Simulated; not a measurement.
# Mo/AlN/W: conductance against the thickness of the layer, part 5 of 6

Wanted: T(E), the conductance and its decay constant for Mo/AlN/W. The lower electrode is Mo bcc(001), the upper one W bcc(001); the barrier is AlN zinc blende(001) (Al and N faces). In the first transport cell, after relaxation, the nearest pair of electrode and barrier is Mo–Al at 2.82 Å, at a slant, at the lower face and W–N at 2.50 Å, at a slant, at the upper one. All share a net of side 3.15 Å, which strains the lower electrode by +0.0 %, the upper one by -0.6 % and the barrier by +1.2 %, against typed lattice constants near PBE's. The first steps treat the bulk electrodes alone.

PBE DFT, plane waves, PAW files (the session's first sound run).

So far, transmission at the Fermi level (a spin, zone mean): step 5 (the open system: T(E)) 0.00227; step 6 (26 atoms, atomic planes in the barrier 4, gap between the …) 0.0584; step 7 (28 atoms, atomic planes in the barrier 6, gap between the …) 0.0184. Also channels of the lower lead: step 5 1.62.

**9. Conductance, atomic planes in the barrier 10, gap between the electrodes 12.85 Å**

Level of this step: PBE DFT, plane waves, PAW files; ballistic transmission by layer matching between semi-infinite leads.

System of this step: Mo/AlN/W. The cell holds 32 atoms: 11 Mo, 5 Al, 5 N and 11 W. Cell: a = 3.150 Å, b = 3.150 Å, c = 58.498 Å, α = 90.0°, β = 90.0°, γ = 90.0°. Regions: left electrode, 11 atoms (11 Mo); barrier, 10 atoms (5 Al and 5 N); right electrode, 11 atoms (11 W). Vacuum lies along c.

Barrier layers are added or taken out in the middle, and the relaxed faces stay.

The input, input.yaml:

```yaml
crystal:
  lattice:
    - [3.15, 0.0, 0.0]
    - [0.0, 3.15, 0.0]
    - [0.0, 0.0, 58.497686681]
  atoms:
    - { symbol: Mo, position: [0.0, 0.0, 0.1196628516] }
    - { symbol: Mo, position: [0.5, 0.5, 0.1467341327] }
    - { symbol: Mo, position: [0.0, 0.0, 0.1738054139] }
    - { symbol: Mo, position: [0.5, 0.5, 0.200876695] }
    - { symbol: Mo, position: [0.0, 0.0, 0.2279479762] }
    - { symbol: Mo, position: [0.5, 0.5, 0.2550192573] }
    - { symbol: Mo, position: [0.0, 0.0, 0.2820905384] }
    - { symbol: Mo, position: [0.5, 0.5, 0.3091618196] }
    - { symbol: Mo, position: [0.0, 0.0, 0.3362331007] }
    - { symbol: Mo, position: [0.5, 0.5, 0.3633043818] }
    - { symbol: Mo, position: [0.0, 0.0, 0.387584688] }
    - { symbol: Al, position: [0.5, 0.5, 0.4171656991] }
    - { symbol: "N", position: [0.0, 0.5, 0.4373417732] }
    - { symbol: Al, position: [0.0, 0.0, 0.4554283769] }
    - { symbol: "N", position: [0.5, 0.0, 0.4743554397] }
    - { symbol: Al, position: [0.5, 0.5, 0.4924954851] }
    - { symbol: "N", position: [0.0, 0.5, 0.511475944] }
    - { symbol: Al, position: [0.0, 0.0, 0.5296159894] }
    - { symbol: "N", position: [0.5, 0.0, 0.5485964483] }
    - { symbol: Al, position: [0.5, 0.5, 0.5670758394] }
    - { symbol: "N", position: [0.0, 0.5, 0.5878993559] }
    - { symbol: W, position: [0.5, 0.0, 0.6072500315] }
    - { symbol: W, position: [0.0, 0.5, 0.6334502291] }
    - { symbol: W, position: [0.5, 0.0, 0.6608821091] }
    - { symbol: W, position: [0.0, 0.5, 0.688313989] }
    - { symbol: W, position: [0.5, 0.0, 0.7157458689] }
    - { symbol: W, position: [0.0, 0.5, 0.7431777488] }
    - { symbol: W, position: [0.5, 0.0, 0.7706096287] }
    - { symbol: W, position: [0.0, 0.5, 0.7980415087] }
    - { symbol: W, position: [0.5, 0.0, 0.8254733886] }
    - { symbol: W, position: [0.0, 0.5, 0.8529052685] }
    - { symbol: W, position: [0.5, 0.0, 0.8803371484] }
kpoints:
  mp_grid: { grid: [8, 8, 1] }
scf:
  occupations: { method: fermi_dirac, width: 0.1 }
  max_iter: 150
hamiltonian:
  xc: pbe
output:
  transmission:
    kmesh: [26, 26]
    e_range: [-0.26, 0.27]
    de: 0.0375
    leads: [[4, 5], [26, 27]]
```

Command:

```sh
> dft run input.yaml --threads 4 --pin off --max-ram 12288MiB --backend cpu --events-out ev --progress --plain --runs-dir out
```

Numbers of over 12 decimals in the logs are rounded to 6 here.

What it wrote:

```text
[...]
Crystal: 32 atoms, lattice volume = 580.443 Å³
Basis set: ecut = 420 eV, 11443 PW (Γ)
Bands: 209, of which v1, the nominal top of the filled ones, is band 174 counted from 1 (173 counted from 0)
Symmetry: 4 space group operations
[...]
k-points: 25 of 64
[...]
channels       : 1.606509e0 a spin
[...]
slowest decay  : 0.0162 /Å at (0.1923, 0.2308)
[...]
filled         : 36.4 meV under the level at which it is neutral
    channels       : 1.198225e0 a spin
[...]
slowest decay  : 0.0354 /Å at (0.4231, 0.4231)
  junction   : crystal 0 to crystal 1, 14.82 to 43.37 Å
    transmission   : 1.288209e-3 a spin
[...]
resistance     : 5.2818e-1 Ω µm² beyond half of each lead's own
[key lines of the parts left out:]
SCF converged after 10 iterations
Free energy (F): -173360.601511 eV
Fermi energy:    13.876378 eV
```

Wall time 13 min (4 threads of Intel Xeon Platinum 8488C (Sapphire Rapids), shared host); peak memory 3.8 GiB.

G = 1.9e12 S/m² (1/G = 0.529 Ω µm²), 0.55 times the step before of this kind, a change inside the error estimates. The largest error estimate is 213 %, from the leads' potential steps. In the worse lead the potential repeats within 60 meV, which the program flags as too much for a lead, so G carries that doubt.

**10. Conductance, atomic planes in the barrier 12, gap between the electrodes 15.02 Å**

System of this step: Mo/AlN/W. The cell holds 34 atoms: 11 Mo, 6 Al, 6 N and 11 W. Cell: a = 3.150 Å, b = 3.150 Å, c = 60.669 Å, α = 90.0°, β = 90.0°, γ = 90.0°. Regions: left electrode, 11 atoms (11 Mo); barrier, 12 atoms (6 Al and 6 N); right electrode, 11 atoms (11 W). Vacuum lies along c.

Barrier layers are added or taken out in the middle, and the relaxed faces stay.

The input, input.yaml:

```yaml
crystal:
  lattice:
    - [3.15, 0.0, 0.0]
    - [0.0, 3.15, 0.0]
    - [0.0, 0.0, 60.6691503124]
  atoms:
    - { symbol: Mo, position: [0.0, 0.0, 0.1153798918] }
    - { symbol: Mo, position: [0.5, 0.5, 0.1414822406] }
    - { symbol: Mo, position: [0.0, 0.0, 0.1675845894] }
    - { symbol: Mo, position: [0.5, 0.5, 0.1936869382] }
    - { symbol: Mo, position: [0.0, 0.0, 0.219789287] }
    - { symbol: Mo, position: [0.5, 0.5, 0.2458916358] }
    - { symbol: Mo, position: [0.0, 0.0, 0.2719939846] }
    - { symbol: Mo, position: [0.5, 0.5, 0.2980963333] }
    - { symbol: Mo, position: [0.0, 0.0, 0.3241986821] }
    - { symbol: Mo, position: [0.5, 0.5, 0.3503010309] }
    - { symbol: Mo, position: [0.0, 0.0, 0.373712299] }
    - { symbol: Al, position: [0.5, 0.5, 0.4022345498] }
    - { symbol: "N", position: [0.0, 0.5, 0.421688484] }
    - { symbol: Al, position: [0.0, 0.0, 0.439127734] }
    - { symbol: "N", position: [0.5, 0.0, 0.4573773613] }
    - { symbol: Al, position: [0.5, 0.5, 0.4748681403] }
    - { symbol: "N", position: [0.0, 0.5, 0.4931692526] }
    - { symbol: Al, position: [0.0, 0.0, 0.5106600315] }
    - { symbol: "N", position: [0.5, 0.0, 0.5289611439] }
    - { symbol: Al, position: [0.5, 0.5, 0.5464519228] }
    - { symbol: "N", position: [0.0, 0.5, 0.5647530352] }
    - { symbol: Al, position: [0.0, 0.0, 0.5825710138] }
    - { symbol: "N", position: [0.5, 0.0, 0.6026492173] }
    - { symbol: W, position: [0.0, 0.5, 0.6213072957] }
    - { symbol: W, position: [0.5, 0.0, 0.6465697387] }
    - { symbol: W, position: [0.0, 0.5, 0.6730197797] }
    - { symbol: W, position: [0.5, 0.0, 0.6994698208] }
    - { symbol: W, position: [0.0, 0.5, 0.7259198619] }
    - { symbol: W, position: [0.5, 0.0, 0.7523699029] }
    - { symbol: W, position: [0.0, 0.5, 0.778819944] }
    - { symbol: W, position: [0.5, 0.0, 0.805269985] }
    - { symbol: W, position: [0.0, 0.5, 0.8317200261] }
    - { symbol: W, position: [0.5, 0.0, 0.8581700671] }
    - { symbol: W, position: [0.0, 0.5, 0.8846201082] }
kpoints:
  mp_grid: { grid: [8, 8, 1] }
scf:
  occupations: { method: fermi_dirac, width: 0.1 }
  max_iter: 150
hamiltonian:
  xc: pbe
output:
  transmission:
    kmesh: [26, 26]
    e_range: [-0.26, 0.27]
    de: 0.0375
    leads: [[4, 5], [28, 29]]
```

What it wrote:

```text
[...]
Crystal: 34 atoms, lattice volume = 601.990 Å³
Basis set: ecut = 420 eV, 11867 PW (Γ)
Bands: 214, of which v1, the nominal top of the filled ones, is band 178 counted from 1 (177 counted from 0)
Symmetry: 4 space group operations
[...]
k-points: 25 of 64
[...]
channels       : 1.606509e0 a spin
[...]
slowest decay  : 0.0162 /Å at (0.1923, 0.2308)
[...]
filled         : 36.4 meV under the level at which it is neutral
    channels       : 1.198225e0 a spin
[...]
slowest decay  : 0.0353 /Å at (0.4231, 0.4231)
  junction   : crystal 0 to crystal 1, 14.82 to 45.54 Å
    transmission   : 6.301361e-4 a spin
[...]
resistance     : 9.8136e-1 Ω µm² beyond half of each lead's own
[key lines of the parts left out:]
SCF converged after 11 iterations
Free energy (F): -174284.802191 eV
Fermi energy:    13.701790 eV
```

The job ended after 11 min (4 threads; peak memory 4 GiB).

G = 1.0e12 S/m² (1/G = 0.982 Ω µm²), 0.54 times the step before of this kind, a change inside the error estimates. The largest error estimate is 203 %, from the leads' potential steps. In the worse lead the potential repeats within 60 meV, which the program flags as too much for a lead, so G carries that doubt.

**11. Conductance, atomic planes in the barrier 14, gap between the electrodes 17.19 Å**

System of this step: Mo/AlN/W. The cell holds 36 atoms: 11 Mo, 7 Al, 7 N and 11 W. Its edges and angles: a = 3.150 Å, b = 3.150 Å, c = 62.841 Å, α = 90.0°, β = 90.0°, γ = 90.0°. Regions: left electrode, 11 atoms (11 Mo); barrier, 14 atoms (7 Al and 7 N); right electrode, 11 atoms (11 W). Vacuum lies along c.

Barrier layers are added or taken out in the middle, and the relaxed faces stay.

The input, input.yaml:

```yaml
crystal:
  lattice:
    - [3.15, 0.0, 0.0]
    - [0.0, 3.15, 0.0]
    - [0.0, 0.0, 62.8406139438]
  atoms:
    - { symbol: Mo, position: [0.0, 0.0, 0.1113929282] }
    - { symbol: Mo, position: [0.5, 0.5, 0.1365933078] }
    - { symbol: Mo, position: [0.0, 0.0, 0.1617936873] }
    - { symbol: Mo, position: [0.5, 0.5, 0.1869940669] }
    - { symbol: Mo, position: [0.0, 0.0, 0.2121944464] }
    - { symbol: Mo, position: [0.5, 0.5, 0.237394826] }
    - { symbol: Mo, position: [0.0, 0.0, 0.2625952055] }
    - { symbol: Mo, position: [0.5, 0.5, 0.2877955851] }
    - { symbol: Mo, position: [0.0, 0.0, 0.3129959646] }
    - { symbol: Mo, position: [0.5, 0.5, 0.3381963441] }
    - { symbol: Mo, position: [0.0, 0.0, 0.3607986336] }
    - { symbol: Al, position: [0.5, 0.5, 0.3883352951] }
    - { symbol: "N", position: [0.0, 0.5, 0.4071169967] }
    - { symbol: Al, position: [0.0, 0.0, 0.4239536317] }
    - { symbol: "N", position: [0.5, 0.0, 0.4415726414] }
    - { symbol: Al, position: [0.5, 0.5, 0.4584590247] }
    - { symbol: "N", position: [0.0, 0.5, 0.4761277403] }
    - { symbol: Al, position: [0.0, 0.0, 0.4930141236] }
    - { symbol: "N", position: [0.5, 0.0, 0.5106828392] }
    - { symbol: Al, position: [0.5, 0.5, 0.5275692225] }
    - { symbol: "N", position: [0.0, 0.5, 0.5452379382] }
    - { symbol: Al, position: [0.0, 0.0, 0.5621243215] }
    - { symbol: "N", position: [0.5, 0.0, 0.5797930371] }
    - { symbol: Al, position: [0.5, 0.5, 0.5969953138] }
    - { symbol: "N", position: [0.0, 0.5, 0.6163797129] }
    - { symbol: W, position: [0.5, 0.0, 0.6343930596] }
    - { symbol: W, position: [0.0, 0.5, 0.6587825563] }
    - { symbol: W, position: [0.5, 0.0, 0.6843186136] }
    - { symbol: W, position: [0.0, 0.5, 0.7098546709] }
    - { symbol: W, position: [0.5, 0.0, 0.7353907281] }
    - { symbol: W, position: [0.0, 0.5, 0.7609267854] }
    - { symbol: W, position: [0.5, 0.0, 0.7864628427] }
    - { symbol: W, position: [0.0, 0.5, 0.8119988999] }
    - { symbol: W, position: [0.5, 0.0, 0.8375349572] }
    - { symbol: W, position: [0.0, 0.5, 0.8630710145] }
    - { symbol: W, position: [0.5, 0.0, 0.8886070718] }
kpoints:
  mp_grid: { grid: [8, 8, 1] }
scf:
  occupations: { method: fermi_dirac, width: 0.1 }
  max_iter: 150
hamiltonian:
  xc: pbe
output:
  transmission:
    kmesh: [26, 26]
    e_range: [-0.26, 0.27]
    de: 0.0375
    leads: [[4, 5], [30, 31]]
```

What it wrote:

```text
[...]
Crystal: 36 atoms, lattice volume = 623.536 Å³
Basis set: ecut = 420 eV, 12307 PW (Γ)
Bands: 219, of which v1, the nominal top of the filled ones, is band 182 counted from 1 (181 counted from 0)
Symmetry: 4 space group operations
[...]
k-points: 25 of 64
[...]
channels       : 1.606509e0 a spin
[...]
slowest decay  : 0.0162 /Å at (0.1923, 0.2308)
[...]
filled         : 36.5 meV under the level at which it is neutral
    channels       : 1.198225e0 a spin
[...]
slowest decay  : 0.0354 /Å at (0.4231, 0.4231)
  junction   : crystal 0 to crystal 1, 14.82 to 47.71 Å
    transmission   : 2.459735e-4 a spin
[...]
resistance     : 2.9671e0 Ω µm² beyond half of each lead's own
[key lines of the parts left out:]
SCF converged after 11 iterations
Free energy (F): -175209.003404 eV
Fermi energy:    13.539121 eV
```

Wall time 12 min (4 threads); peak memory 4.2 GiB.

G = 3.4e11 S/m² (1/G = 2.97 Ω µm²), 0.33 times the step before of this kind, a change inside the error estimates. The largest error estimate is 178 %, from the leads' potential steps. In the worse lead the potential repeats within 60 meV, which the program flags as too much for a lead, so G carries that doubt.

[end of part 5 of 6]

[Logs are printed without paths, hosts, clocks, repeated set-up lines and the standing remarks that a program may print on its own settings, such as how far it seeks lower states.]

[Hosts, paths, dates, database ids (printed as entryN), source tags and the programs' standing remarks are cut or masked in the printed files.]
